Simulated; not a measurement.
# GeS: levels along high-symmetry lines

```
CELL_PARAMETERS angstrom
0.00000 2.71803 2.71803
2.71803 0.00000 2.71803
2.71803 2.71803 0.00000
ATOMIC_POSITIONS crystal
Ge 0.00000 0.00000 0.00000
S 0.50000 0.50000 0.50000
```

Atom numbers follow the list: Ge1, S2.

The cell was built from the rocksalt type and relaxed in the same program, and has space group Fm-3m; it needn't be a known or the stable phase.

The calculation used DFT, PBE, all-electron LAPW, scalar-relativistic.

Settings: a Γ-centred 14×14×14 k mesh, Fermi–Dirac smearing of 0.05 eV, basis error target 1 meV/atom, no spin polarisation.

Points in fractions of the reciprocal vectors of this cell: Γ (0, 0, 0), X (0.5, 0, 0.5), U (0.625, 0.25, 0.625), K (0.375, 0.375, 0.75), L (0.5, 0.5, 0.5), W (0.5, 0.25, 0.75). The path joins them by straight lines in the order Γ–X–U–K–Γ–L–W–X; legs that retrace an earlier one aren't tabulated. Energies are in eV from the top of the valence band.

(1) List the levels at K between -5 and 0.5 eV.

(2) List the levels at L between -5 and 0.5 eV.

(3) List the levels at U between -5 and 0.5 eV.

(4) What is the band gap?

Results:

(1) -4.03, -3.26.

(2) -2.63 (×2), 0.00, 0.11.

(3) -4.03, -3.26.

(4) 0.11 eV, direct at L (0.5, 0.5, 0.5) (so small a gap may close at points that the mesh and path miss).

Time and hardware: the run behind this (2 atoms in its input) needed 19 s (wall time) on one thread (processor not recorded). The program was a development build.
